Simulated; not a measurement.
## What DFT gives for ZnPd

```xyz
2
Lattice="2.8970 0.0000 0.0000 0.0000 2.8970 0.0000 0.0000 0.0000 3.6100" Properties=species:S:1:pos:R:3 pbc="T T T"
Zn    0.0000    0.0000    0.0000
Pd    1.4485    1.4485    1.8050
```

Single point with r2SCAN, no spin polarisation. Cutoff 500 eV, PAW datasets, 12×12×9 Γ-centred k mesh, gaussian filling (width 0.1733 eV).

(1) Metal or insulator?

(2) What do density and ELF say about some of the short contacts?

(3) Which element gives electrons and which takes them?

(4) What does the stress say?

Origin: a known structure type with other elements, at an estimated volume, so it need not be a known compound. Caveats: wide smearing.

## Answers

(1) It is a metal, with about 0.45 states/eV a cell as the mean within 0.25 eV of the Fermi level.

(2) Zn–Pd at 2.73 Å: least valence density 0.24 e/Å³ and ELF 0.20 there. Zn–Zn at 2.90 Å: least valence density 0.16 e/Å³ and ELF 0.25 there. Pd–Pd at 2.90 Å: least valence density 0.24 e/Å³ and ELF 0.21 there. These are pseudo-fields; inside the PAW spheres they differ from the all-electron ones.

(3) Bader charges in e: Zn +0.44, Pd -0.44. In the mean Zn gives up most and Pd takes most.

(4) The pressure is -10.5 GPa (compression positive), so with the atoms held at these fractions the cell would first shrink. The principal stresses -12.9, -9.3, -9.3 GPa differ, so its shape would change too.

Timing: the run behind this (2 atoms in its input) took 15 s on one thread (processor not recorded). The program was a development build.
